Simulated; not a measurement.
Input

```yaml
crystal:
  lattice:
    - [-2.8786619503, 2.8786619503, 2.8786619503]
    - [2.8786619503, -2.8786619503, 2.8786619503]
    - [2.8786619503, 2.8786619503, -2.8786619503]
  atoms:
    - { symbol: Rb, position: [0.0, 0.0, 0.0] }
hamiltonian:
  xc: b3lyp
  pseudopotentials:
    kind: paw
    paw:
      Rb: "pseudopotentials/Rb.paw"
basis:
  ecutwfc: 420
  fft_grid_basis: typed
kpoints:
  mp_grid: { grid: [4, 4, 4], shift: [0, 0, 0] }
magnetization:
  spin_polarized: false
scf:
  occupations: { method: fermi_dirac, width: 0.1 }
```

Output

```
Engine: dft, x86_64-unknown-linux-gnu
Pseudopotentials: kind: paw
Pseudopotential: Rb, paw, valence charge 9, recommended cutoff 420 eV (normal) 
Functional definition: B3LYP
  parameter a0 = 0.2
  parameter ax = 0.72
  parameter ac = 0.81
  exchange = (1 - a0 - ax)*slater_x + ax*b88_x + a0*exact_x
  correlation = (1 - ac)*vwn_rpa_c + ac*lyp_c
Crystal: 1 atoms, lattice volume = 95.418 Å³
Basis set: ecut = 420 eV, 1865 PW (Γ), exchange–correlation on 72×72×72 points (8 copies of the dense FFT grid, shifted against one another)
Bands: 9, of which v1, the nominal top of the filled ones, is band 5 counted from 1 (4 counted from 0)
Symmetry: 48 space group operations
Space group: Im-3m (ITA 229), of the structure as read, at distance tolerance 4.6e-5 Å
k-points: 8 of 64
Non-local potential: Rb, projectors of the file, l = 0: 3, l = 1: 2, l = 2: 2
PAW form: soft (Blöchl's): semilocal exchange-correlation on the pseudo side does not see the compensation charge
PAW frozen core: Rb, regenerated for the run's functional, and the local potential with it (the file was generated under x = pbe(κ = 0.804, μ = 0.2195149727645171), c = pbe(β = 0.06672455060314922))
PAW one-centre angular grid: Rb, 110 points (default); XC on 64 Gauss nodes
Initial density: superposition of atomic densities (neutral atoms: chi_scale 0, normalization atom), corrected by the library's trained network
Initial wavefunctions: pseudopotential atomic-orbital guess
Functional: x = 0.1 slater + 0.9 b88, c = 0.19 vwn_rpa + 0.81 lyp, warm-up for x = 0.08 slater + 0.72 b88 + 0.2 exact, c = 0.19 vwn_rpa + 0.81 lyp
SCF iter   1: F=—  HF=-3276.658776 eV  |F-HF|=—  |Δ(HF+E_count)|=         —  Δρ=1.66e-3  dr2=1.47e-3  ethr=1.77e-3  ⟨swp⟩=11.6  Hψ=445  notcnv=0
SCF iter   2: F=—  HF=-3276.659839 eV  |F-HF|=—  |Δ(HF+E_count)|=   1.06e-3  Δρ=1.01e-3  dr2=6.81e-4  ethr=1.63e-5  ⟨swp⟩=3.0  Hψ=132  notcnv=0  defer=2
SCF iter   3: F=—  HF=-3276.661106 eV  |F-HF|=—  |Δ(HF+E_count)|=   1.27e-3  Δρ=2.11e-4  dr2=7.35e-5  ethr=7.57e-6  ⟨swp⟩=3.5  Hψ=149  notcnv=0  defer=2
SCF iter   4: F=—  HF=-3276.661367 eV  |F-HF|=—  |Δ(HF+E_count)|=   2.61e-4  Δρ=1.31e-4  dr2=7.45e-6  ethr=8.16e-7  ⟨swp⟩=4.0  Hψ=149  notcnv=0
iter 5 solved again at ethr=5.74e-9 eV; its pass at ethr=8.28e-8 eV (dr2=5.17e-7 eV) is discarded
SCF iter   5: F=—  HF=-3276.661370 eV  |F-HF|=—  |Δ(HF+E_count)|=   3.01e-6  Δρ=2.14e-5  dr2=5.31e-7  ethr=5.74e-9  ⟨swp⟩=2.1  Hψ=244  notcnv=0
SCF iter   6: F=—  HF=-3276.661373 eV  |F-HF|=—  |Δ(HF+E_count)|=   2.23e-6  Δρ=5.11e-6  dr2=2.50e-8  ethr=5.74e-9  ⟨swp⟩=3.8  Hψ=134  notcnv=0
SCF iter   7: F=—  HF=-3276.661373 eV  |F-HF|=—  |Δ(HF+E_count)|=   3.18e-7  Δρ=1.39e-6  dr2=2.92e-9  ethr=2.78e-10  ⟨swp⟩=4.1  Hψ=152  notcnv=0
SCF iter   8: F=-3276.661373 eV  HF=-3276.661373 eV  |F-HF|=8.79e-10  |Δ(HF+E_count)|=   3.74e-8  Δρ=2.84e-7  dr2=8.96e-11  ethr=3.25e-11  ⟨swp⟩=4.2  Hψ=154  notcnv=0
SCF 1 converged in 8 iterations: F = -3276.661373 eV  dr2 = 8.96e-11
Initial density: handed on by an earlier stage of this run
Initial wavefunctions: those handed on with the density
Functional: x = 0.08 slater + 0.72 b88 + 0.2 exact, c = 0.19 vwn_rpa + 0.81 lyp
Frozen-core exchange: fock
iter 1 solved again at ethr=2.31e-6 eV; its pass at ethr=1.00e-1 eV (dr2=2.08e-4 eV) is discarded
SCF iter   1: F=—  HF=-3278.913495 eV  |F-HF|=—  |Δ(HF+E_count)|=         —  Δρ=7.61e-4  dr2=3.65e-4  ethr=2.31e-6  ⟨swp⟩=5.9  Hψ=434  notcnv=0
SCF iter   2: F=—  HF=-3278.914630 eV  |F-HF|=—  |Δ(HF+E_count)|=   1.14e-3  Δρ=4.25e-4  dr2=1.04e-4  ethr=2.31e-6  ⟨swp⟩=3.1  Hψ=130  notcnv=0
SCF iter   3: F=—  HF=-3278.914759 eV  |F-HF|=—  |Δ(HF+E_count)|=   1.29e-4  Δρ=5.29e-5  dr2=3.62e-6  ethr=1.14e-6  ⟨swp⟩=3.1  Hψ=118  notcnv=0
SCF iter   4: F=-3278.914769 eV  HF=-3278.914769 eV  |F-HF|=3.61e-7  |Δ(HF+E_count)|=   9.58e-6  Δρ=1.03e-5  dr2=1.23e-7  ethr=3.92e-8  ⟨swp⟩=3.5  Hψ=171  notcnv=0
SCF 2 stopped early in 4 iterations: F = -3278.914769 eV  dr2 = 1.23e-7
hybrid outer 1: dexx = +1.189e-3 eV, tail = 7.41e-7 eV
Frozen-core exchange: fock
SCF iter   1: F=—  HF=-3278.914776 eV  |F-HF|=—  |Δ(HF+E_count)|=         —  Δρ=1.00e-5  dr2=5.55e-8  ethr=4.11e-8  ⟨swp⟩=6.0  Hψ=275  notcnv=0
SCF iter   2: F=-3278.914776 eV  HF=-3278.914776 eV  |F-HF|=1.05e-9  |Δ(HF+E_count)|=   8.93e-9  Δρ=5.04e-6  dr2=8.80e-9  ethr=5.96e-10  ⟨swp⟩=3.2  Hψ=136  notcnv=0
SCF 3 converged in 2 iterations: F = -3278.914776 eV  dr2 = 8.80e-9
hybrid outer 2: dexx = +2.669e-8 eV, tail = 1.84e-8 eV, Δε = 6.66e-4 eV (about 9.33e-5 eV left of the loop's levels)
hybrid SCF converged: 2 outer / 6 inner (+8 warm-up), last move |dexx| = 2.67e-8 eV, tail = 1.84e-8 eV
Stability not checked: this state was not tested for a lower state beside it, because the functional holds exact exchange (a hybrid, or Hartree-Fock), whose exchange loop this test does not read (fock_operator; see scf.lower_state_search)
Free energy (F): -3278.914776 eV
Frozen-core exchange: fock
Harris-Foulkes:  -3278.914776 eV  (|F-HF|=1.05e-9)
Internal energy: -3278.862050 eV  (E = F + TS)
E sigma→0 (E₀):  -3278.888413 eV
Entropy (-TS):   -0.052726 eV (-52.726 meV/atom)
Fermi energy:    2.002512 eV
--- Per-component energies (eV) ---
  E_band       = -133.469700
  E_kinetic    = 190.770091
  E_local      = -719.178028  (includes V_loc(G=0)·N_el)
  E_nonlocal   = 174.469394
  E_hartree    = 202.765923
  E_xc         = -105.350408
  E_vxc        = -109.476123  (∫ρ·V_xc dr)
  E_exx        = -18.327176  (= α·E_x^exact, valence–valence)
  E_paw        = -2635.179584  (= ΣΔE_a)
  E_vpaw       = -38.931312  (= ΣTr[D̂ρ^β])
  E_aug_tail   = -0.000001  (compensation charges beyond the density's cutoff)
  E_ewald      = -368.634583
  E_core_change = -0.197678  (= ΣΔE_core)
  E_smearing   = -0.052726  (= −TS)
  E_closure    = -0.000000  (closes the sum)
  Σ components = -3278.914776   (vs F -3278.914776, Δ=-4.55e-13)
--- Band table (eV; the first three rows and the last of 8) ---
  k-point 0: bands = ["-29.5027", "-12.5654", "-12.5654", "-12.5654", "-0.5207", "6.1021", "6.1021"]
  k-point 1: bands = ["-29.5009", "-12.6083", "-12.5793", "-12.5651", "0.3392", "4.9266", "5.4666"]
  k-point 2: bands = ["-29.4992", "-12.6497", "-12.5933", "-12.5648", "2.4764", "3.0783", "5.0484"]
  k-point 7: bands = ["-29.4964", "-12.6251", "-12.6251", "-12.6251", "3.7630", "3.7630", "5.6219"]
  guard bands above this table: 2 of the run's 9 bands. The solve was not asked for them (output.publish_guard_bands: true or output.eigenvalues: true publishes all)
```

The run behind this took 3.4 s of wall time on 4 threads (processor not recorded). The program was a development build.
